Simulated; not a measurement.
Theory: DFT PBE, scalar-relativistic, plane waves, PAW. All cells share a 420 eV cutoff and Γ-centred k meshes spaced at most about 0.3 Å⁻¹ (about 0.25 or finer for metals, 2π included). No spin polarisation in the final relaxations.

Each of these unrelaxed guesses is relaxed in cell and atoms within its symmetry. A guess keeps its type if space group and coordination stay and the shape of the cell changes little (axis ratios within about 15 %, angles within 6°); the volume may change.

1. MgSnN

```cif
data_structure
_symmetry_space_group_name_H-M 'P6_3mc'
_symmetry_Int_Tables_number 186
_cell_length_a 4.3385
_cell_length_b 4.3385
_cell_length_c 7.0384
_cell_angle_alpha 90.000
_cell_angle_beta 90.000
_cell_angle_gamma 120.000
_cell_volume 114.73
loop_
_atom_site_label
_atom_site_type_symbol
_atom_site_symmetry_multiplicity
_atom_site_Wyckoff_symbol
_atom_site_fract_x
_atom_site_fract_y
_atom_site_fract_z
_atom_site_occupancy
Mg1 Mg 2 b 0.33333 0.66667 0.00000 1
Sn1 Sn 2 b 0.33333 0.66667 0.39100 1
N1 N 2 a 0.00000 0.00000 0.15900 1
```

2. HfZrSe4

```cif
data_structure
_symmetry_space_group_name_H-M 'P-3m1'
_symmetry_Int_Tables_number 164
_cell_length_a 3.6586
_cell_length_b 3.6586
_cell_length_c 13.8498
_cell_angle_alpha 90.000
_cell_angle_beta 90.000
_cell_angle_gamma 120.000
_cell_volume 160.55
loop_
_atom_site_label
_atom_site_type_symbol
_atom_site_symmetry_multiplicity
_atom_site_Wyckoff_symbol
_atom_site_fract_x
_atom_site_fract_y
_atom_site_fract_z
_atom_site_occupancy
Zr1 Zr 1 a 0.00000 0.00000 0.00000 1
Hf1 Hf 1 b 0.00000 0.00000 0.50000 1
Se1 Se 2 d 0.33333 0.66667 0.87803 1
Se2 Se 2 d 0.33333 0.66667 0.37132 1
```

3. GeB2I3

```cif
data_structure
_symmetry_space_group_name_H-M 'P6/mmm'
_symmetry_Int_Tables_number 191
_cell_length_a 4.8544
_cell_length_b 4.8544
_cell_length_c 8.3387
_cell_angle_alpha 90.000
_cell_angle_beta 90.000
_cell_angle_gamma 120.000
_cell_volume 170.18
loop_
_atom_site_label
_atom_site_type_symbol
_atom_site_symmetry_multiplicity
_atom_site_Wyckoff_symbol
_atom_site_fract_x
_atom_site_fract_y
_atom_site_fract_z
_atom_site_occupancy
Ge1 Ge 1 b 0.00000 0.00000 0.50000 1
B1 B 2 d 0.33333 0.66667 0.50000 1
I1 I 2 e 0.00000 0.00000 0.75171 1
I2 I 1 a 0.00000 0.00000 0.00000 1
```

4. IrRu2

```cif
data_structure
_symmetry_space_group_name_H-M 'P6_3/mmc'
_symmetry_Int_Tables_number 194
_cell_length_a 2.6817
_cell_length_b 2.6817
_cell_length_c 13.1523
_cell_angle_alpha 90.000
_cell_angle_beta 90.000
_cell_angle_gamma 120.000
_cell_volume 81.91
loop_
_atom_site_label
_atom_site_type_symbol
_atom_site_symmetry_multiplicity
_atom_site_Wyckoff_symbol
_atom_site_fract_x
_atom_site_fract_y
_atom_site_fract_z
_atom_site_occupancy
Ru1 Ru 4 f 0.33333 0.66667 0.08333 1
Ir1 Ir 2 d 0.33333 0.66667 0.75000 1
```

Task: Which keep their type?

Result: Guesses 2 and 4 keep their type.

```
guess  kept  start group  end group  V start (Å³/atom)  V end  b/a and c/a, end over start  nearest neighbours start  nearest neighbours end
    1    no       P6_3mc     P6_3mc               19.1   17.1                   1.00, 2.03           Mg 7, N 9, Sn 7         Mg 3, N 3, Sn 3
    2   yes        P-3m1      P-3m1               26.8   28.8                   1.00, 0.97          Hf 6, Se 3, Zr 6        Hf 6, Se 3, Zr 6
    3    no       P6/mmm     P6/mmm               28.4   26.1                   1.00, 1.89            B 6, Ge 2, I 2          B 6, Ge 6, I 2
    4   yes     P6_3/mmc   P6_3/mmc               13.7   14.0                   1.00, 0.97              Ir 12, Ru 12            Ir 12, Ru 12
```

Neighbours count within 15 % of an atom's shortest distance; end groups are read at 0.02 Å (0.05 Å in metals).

No dispersion correction is applied, so the spacing and binding between layers, chains or molecules are poorly described (HfZrSe4 P-3m1). These runs have no spin–orbit coupling, which can matter for Hf, I and Ir. In GeB2I3 P6/mmm an odd number of electrons in the primitive cell allows no gap without spin; a larger cell or a magnetic state could open one. A magnetic state wasn't ruled out in cells without spin, among them GeB2I3 P6/mmm. Cells relaxed within their symmetry can be saddle points.

Time and hardware: 4 of the runs behind this (PBE cell relaxation; inputs of 6 atoms) needed 1.8 to 6.4 min of wall time each, on one thread of Arm Neoverse V2 or Intel Xeon Platinum 8259CL (Skylake/Cascade Lake). Launch command: `dft run input.yaml --threads 1 --pin off --max-ram 2560MiB --backend cpu --events-out ev --progress --plain --runs-dir out`. The hosts were shared with other jobs. The program was a development build.
